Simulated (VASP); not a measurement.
# NbW (P-6m2) in VASP: settings compared, part 2 of 2

VASP 6.6.1.

## 3. Relaxation of the atoms, RPBE

INCAR

```
SYSTEM = NbW
PREC = Accurate
ENCUT = 520
EDIFF = 1E-6
ISMEAR = 1
SIGMA = 0.2
LREAL = .FALSE.
LASPH = .TRUE.
NELM = 80
ALGO = Normal
ISIF = 2
LWAVE = .FALSE.
LCHARG = .FALSE.
GGA = RP
IBRION = 2
NSW = 60
EDIFFG = -0.01
```

KPOINTS

```
regular mesh
0
G
  11 11 7
  0 0 0
```

POSCAR

```
NbW
1.0
    2.8006503100      0.0000000000      0.0000000000
   -1.4003251500      2.4254343100      0.0000000000
    0.0000000000      0.0000000000      3.9932808000
Nb W
1 1
Direct
    0.3333333300      0.6666666700      0.0000000000
    0.6666666700      0.3333333300      0.5000000000
```

Potentials or basis: VASP PAW PBE potentials, release 64 (Nb_sv, W_sv).

Launch:

```console
$ cat potpaw_PBE.64/Nb_sv/POTCAR potpaw_PBE.64/W_sv/POTCAR > POTCAR
$ mpirun -np 1 vasp_std > vasp.out
```

OUTCAR:

```text
SYSTEM = NbW
   PREC = Accurate
   ENCUT = 520
   EDIFF = 1E-6
   ISMEAR = 1
   LREAL = .FALSE.
   LASPH = .TRUE.
   NELM = 80
   ISIF = 2
   GGA = RP
   IBRION = 2
   NSW = 60
   EDIFFG = -0.01

 ion  position               nearest neighbor table
   1  0.333  0.667  0.000-   2 2.57   2 2.57   2 2.57   2 2.57   2 2.57   2 2.57
   2  0.667  0.333  0.500-   1 2.57   1 2.57   1 2.57   1 2.57   1 2.57   1 2.57

  LATTYP: Found a hexagonal cell.
 ALAT       =     2.8006503100
 C/A-ratio  =     1.4258405577

  Lattice vectors:

 A1 = (   2.8006503100,   0.0000000000,   0.0000000000)
 A2 = (  -1.4003251500,   2.4254343100,   0.0000000000)
 A3 = (   0.0000000000,   0.0000000000,   3.9932808000)

Analysis of symmetry for initial positions (statically):
=====================================================================
 Subroutine PRICEL returns:
 Original cell was already a primitive cell.

 Routine SETGRP: Setting up the symmetry group for a
 hexagonal supercell.

[... 165 lines left out ...]
  free energy    TOTEN  =       -19.05910700 eV

  energy without entropy =      -19.06099488  energy(sigma->0) =      -19.05973629

 E-fermi :  14.7318     XC(G=0): -14.2092

 val. band max:       14.7022544206   @ k =   0.3636   0.2727   0.1429
 cond. band min:      14.7324193652   @ k =   0.0909   0.0909   0.0000
 fundamental gap:      0.0301649446
 Fermi energy:        14.7318088190

 k-point     1 :       0.0000    0.0000    0.0000
  band No.  band energies     occupation
      1     -58.4416      2.00000
      2     -39.4229      2.00000
      3     -23.2024      2.00000
      4     -22.3170      2.00000
      5     -22.3170      2.00000
      6     -15.3478      2.00000
[... 457 lines left out ...]
      4     -22.8314      2.00000
      5     -22.4680      2.00000
      6     -15.5933      2.00000
[... 9 lines left out ...]
     16      16.7005     -0.00000
     17      17.2746     -0.00000

 [... further k-points ...]

------------------------ aborting loop because EDIFF is reached ----------------------------------------

  FORCE on cell =-STRESS in cart. coord.  units (eV):
  Direction    XX          YY          ZZ          XY          YZ          ZX
  --------------------------------------------------------------------------------------
  -------------------------------------------------------------------------------------
  Total       14.7059544     14.7059543     17.1364424      0.0000000     -0.0000000      0.0000000
  in kB      868.6114400    868.6114360   1012.1689143      0.0000018     -0.0000000      0.0000000
  external PRESSURE =     916.4639301 kB  Pullay stress =       0.0000000 kB

 VOLUME and BASIS-vectors are now :
 -----------------------------------------------------------------------------
  energy-cutoff  :      520.00
  volume of cell :       27.13
      direct lattice vectors                 reciprocal lattice vectors
     2.800650310  0.000000000  0.000000000     0.357059929  0.206148646  0.000000000
    -1.400325150  2.425434310  0.000000000     0.000000000  0.412297293  0.000000000
     0.000000000  0.000000000  3.993280800     0.000000000  0.000000000  0.250420657

 POSITION                                       TOTAL-FORCE (eV/Angst)
 -----------------------------------------------------------------------------------
     -0.00000      1.61696      0.00000         0.000000     -0.000000      0.000000
      1.40033      0.80848      1.99664        -0.000000      0.000000      0.000000
 -----------------------------------------------------------------------------------
    total drift:                                0.000011     -0.000007     -0.000000

  FREE ENERGIE OF THE ION-ELECTRON SYSTEM (eV)
  ---------------------------------------------------
  free  energy   TOTEN  =       -19.0591069976 eV

  energy  without entropy=      -19.0609948779  energy(sigma->0) =      -19.05973629

 reached required accuracy - stopping structural energy minimisation
```

OSZICAR:

```text
N       E                     dE             d eps       ncg     rms          rms(c)
DAV:   1     0.317913469824E+03    0.31791E+03   -0.16529E+04  2176   0.182E+03
DAV:   2    -0.322423890099E+01   -0.32114E+03   -0.31788E+03  2521   0.630E+02
DAV:   3    -0.190487681824E+02   -0.15825E+02   -0.15338E+02  3952   0.112E+02
DAV:   4    -0.195895221751E+02   -0.54075E+00   -0.53564E+00  2693   0.164E+01
DAV:   5    -0.196117207543E+02   -0.22199E-01   -0.22158E-01  3405   0.281E+00    0.286E+01
DAV:   6    -0.191600666272E+02    0.45165E+00   -0.97949E-01  3138   0.102E+01    0.130E+01
DAV:   7    -0.191052785425E+02    0.54788E-01   -0.12194E+00  3835   0.975E+00    0.289E+00
DAV:   8    -0.190562448868E+02    0.49034E-01   -0.42622E-01  3200   0.388E+00    0.109E+00
DAV:   9    -0.190595110045E+02   -0.32661E-02   -0.27444E-02  2376   0.191E+00    0.207E-01
DAV:  10    -0.190590821058E+02    0.42890E-03   -0.22846E-03  3125   0.472E-01    0.681E-02
DAV:  11    -0.190591118999E+02   -0.29794E-04   -0.16119E-04  2852   0.181E-01    0.263E-02
DAV:  12    -0.190591114371E+02    0.46282E-06   -0.16029E-05  3085   0.388E-02    0.130E-02
DAV:  13    -0.190591072389E+02    0.41982E-05   -0.34910E-06  1912   0.219E-02    0.211E-03
DAV:  14    -0.190591069976E+02    0.24127E-06   -0.35829E-07  1275   0.807E-03
   1 F= -.19059107E+02 E0= -.19059736E+02  d E =-.190591E+02
```

Run time: 21 s. Hardware: 1 thread of AMD EPYC 9R14 (Zen 4), shared host; peak memory 0.14 GiB.

Results:

```yaml
Free_energy: -19.0591 eV
Pressure_after_relaxing: 91.6 GPa
Band_gap_on_the_k_mesh: none (metal or under the smearing width)
```

Final structure:
```
Nb W
1.0
     2.80065    0.00000    0.00000
    -1.40033    2.42543    0.00000
     0.00000    0.00000    3.99328
Nb W
1 1
Direct
  0.33333 0.66667 0.00000
  0.66667 0.33333 0.50000
```

Caveat: the relaxation stopped at its first step, so nothing moved; the pressure on the cell as given is tens of GPa; the PAW data sets were made with another functional, which shifts forces and pressure a little. Spin-orbit coupling is left out, which matters for the levels of W.

## 4. For comparison

An earlier run on the cell as given: functional PBE; potentials or basis VASP PAW PBE potentials, release 64 (Nb_sv, W_sv); cutoff 520 eV; k mesh 11 × 11 × 7; occupations fermi-dirac, width 0.05 eV; no spin polarisation.

* Pressure: 87.5 GPa
* Band gap on the k mesh: none (metal or under the smearing width)

## 5. Overview

| task | level | cell | cutoff (eV) | smearing | gap on the mesh (eV) | pressure (GPa) |
| --- | --- | --- | --- | --- | --- | --- |
| relaxation of cell and atoms | PBE | relaxed | 600 | methfessel-paxton 0.2 eV | none | 0.0 |
| relaxation of the atoms | RPBE | atoms relaxed | 520 | methfessel-paxton 0.2 eV | none | 91.6 |
| single point | PBE | as given | 520 | fermi-dirac 0.05 eV | none | 87.5 |

Alike in all rows: potentials or basis VASP PAW PBE potentials, release 64 (Nb_sv, W_sv); no spin polarisation; k mesh 11 × 11 × 7.

Caveats: the pressure on the cell as given is tens of GPa (some runs); the relaxation stopped at its first step, so nothing moved (some runs); the PAW data sets were made with another functional, which shifts forces and pressure a little (some runs).

Total energies depend on the potentials used, so only differences within one code and one set of settings carry meaning.
